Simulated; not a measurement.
Charge transition levels of Sn started on a P site in zincblende InP

Supercell of 64 atoms (a = 11.756 Å, b = 11.756 Å, c = 11.756 Å, α = 90.00°, β = 90.00°, γ = 90.00°), the single k point (¼, ¼, ¼) without its symmetry partners, the program with PAW and plane waves, without spin–orbit coupling. Each charge state was relaxed with PBEsol; where several starts ran, each row takes the lowest. The valence top and gap of the host come from its small cell on a dense mesh, with the band extrema sought between the mesh points, lined up by the mean potential. Energies hold the monopole and alignment terms (assumed dielectric constant 12.5) and put the Fermi level at the host's valence top.

PBEsol (host gap 0.57 eV):

| charge | energy less that of q = +1 (eV) | moment (μB) | nearest atoms to the placed atom or the middle of the vacant sites (Å) |
| --- | --- | --- | --- |
| +1 | 0.000 | 2.0 | In 2.70, In 2.78, In 2.78, In 2.78 |
| 0 | 0.109 | 1.0 | In 2.68, In 2.69, In 2.74, In 2.75 |
| −1 | 0.488 | 0 (no spin) | In 2.67, In 2.67, In 2.67, In 2.67 |

Q: Where do the PBEsol transition levels lie? A level (q/q′) is [E(q′) − E(q)]/(q − q′).

A: Among the charges computed, from the valence top: (+1/0) at 0.11 eV; (0/−1) at 0.38 eV.

A level within a few tenths of an eV of an edge may be shallow, or near the edge only because that functional's gap is too small. A cell of this size at one k point can't place a shallow carrier.

Tin has one valence electron fewer than the phosphorus it replaces, so an acceptor is expected, and the negative state completes the bonding shell. The moments of the neutral and positive states fit one and two unpaired holes, probably in p-like states derived from the valence top. The levels at 0.11 and 0.38 eV are ordered as for successive hole capture, but both lie too near a band edge to establish a deep acceptor or a bound second hole.

The Sn–In distances grow on average from the negative through the neutral to the positive state. This suggests that removing electrons weakens the Sn–In bonding and reduces the attraction between the impurity and its cation neighbours. Their inequality in the two states with holes may reflect a Jahn–Teller distortion, or the uneven sampling of the degenerate valence states by one k point.

The familiar donor behaviour of tin in InP comes from the indium site, and these energies don't show how tin divides between the two sublattices.

Wall-clock times, where recorded: PBEsol single point (5 runs), 0.8 to 24 s each on 2 to 8 threads, plus one NVIDIA GB300 GPU for 2 of the runs; PBEsol relaxation (3 runs, 64 atoms), 5.4 to 13 s each on one NVIDIA GB200 or GB300 GPU, with 8 threads. They ran on 2 to 8 threads of Arm Neoverse V2 (where recorded), plus one NVIDIA GB200 or GB300 GPU for 5 of the runs. This isn't a like-for-like benchmark. Some machines were shared with other jobs. The program was a development build.
